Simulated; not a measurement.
Crystal: CuS.

```xyz
2
Lattice="0.0000 2.8189 2.8189 2.8189 0.0000 2.8189 2.8189 2.8189 0.0000" Properties=species:S:1:pos:R:3 pbc="T T T"
Cu    0.0000    0.0000    0.0000
S     1.4095    1.4095    1.4095
```

Measurements of this composition are mostly on another form, of space group No. 194.

Base run:

* Program: an electronic-structure code
* Functional: r2SCAN
* Potentials or basis: built-in PAW
* Cutoff: 500 eV (not typed: the program's choice for these potentials)
* k mesh: 6 × 6 × 6
* Occupations: gaussian, width 0.05 eV
* Spin: collinear spin, ferromagnetic start
* Starting moments: [2.0, 0.0] μB
* Fixed moment: 2 μB
* Hubbard terms: Cu d U = 3 eV

Its results: pressure -4.6 GPa; site moments Cu +0.58; S +0.81 μB.

Problem. The run is repeated on the same cell with these changes: functional from r2SCAN to PBE; cutoff from 500 eV (not typed: the program's choice for these potentials) to 420 eV (not typed: the program's choice for these potentials); hubbard terms from Cu d U = 3 eV to Cu d U = 5 eV. What comes out?

Solution. Pressure -1.7 GPa; site moments Cu +0.48; S +0.84 μB.

Several settings changed at once, so the effect can't be laid on one alone.

Caveats: the magnetic or orbital state may not be the lowest; the total moment is fixed, so each spin has its own Fermi level; a cell with one magnetic atom can't hold antiferromagnetic order, which such compounds often take; the thresholds are loose for stress; the PAW data sets come from PBE, with cores solved anew for the run's functional, which leaves a small shift of forces and pressure (some runs).

Wall-clock times with 2 atoms in the input: PBE+U single point, 2.1 s; r2SCAN+U single point, 4.6 s. They ran on 2 threads of Arm Neoverse V2. Launch command: `dft run input.yaml --threads 2 --pin off --max-ram 5632MiB --backend cpu --events-out ev --progress --plain --runs-dir out`. The times give a sense of scale, and aren't a controlled comparison. The hosts were shared, so the times are rough. The program was a development build.
